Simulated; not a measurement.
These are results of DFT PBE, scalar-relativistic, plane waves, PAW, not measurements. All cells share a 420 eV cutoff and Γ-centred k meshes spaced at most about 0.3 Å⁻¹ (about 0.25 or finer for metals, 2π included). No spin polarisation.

All energies are static (0 K, no zero-point motion).

Task: Order these relaxed structures of Rb4SrSn by energy, lowest first, with the energy over the lowest of them.
A.

```
Rb Sr Sn
1.0
     6.99509    0.00000    0.00000
    -3.49754    6.05792    0.00000
     0.00000    0.00000    7.82608
Rb Sr Sn
4 1 1
Direct
  0.33333 0.66667 0.77180
  0.33333 0.66667 0.22820
  0.66667 0.33333 0.77180
  0.66667 0.33333 0.22820
  0.00000 0.00000 0.50000
  0.00000 0.00000 0.00000
```

B.

```
Rb Sr Sn
1.0
     7.92406    0.00000    0.00000
    -3.96203    6.86244    0.00000
     0.00000    0.00000    6.64154
Rb Sr Sn
4 1 1
Direct
  0.33333 0.66667 0.00000
  0.69063 0.84531 0.50000
  0.15469 0.84531 0.50000
  0.15469 0.30937 0.50000
  0.66667 0.33333 0.00000
  0.00000 0.00000 0.00000
```

Result: A (0 meV/atom), B (105 meV/atom). Forms: A P6/mmm; B P-6m2. Counting all near atoms (those within 1.25 times the shortest distance at each site; a plus sign parts nearer from farther groups; a slash parts the counts of unlike sites): A has Rb 1+7, Sr 2+12, Sn 2+12; B has Rb 8/6+6, Sr 6+12, Sn 6+6. Both come from invented guesses. Even the lowest of the cells shown lies +0.07 eV/atom against the elements.

Cells relaxed within their symmetry can be saddle points. Some types were kept out of the candidates beforehand, so the set may lack a known form.
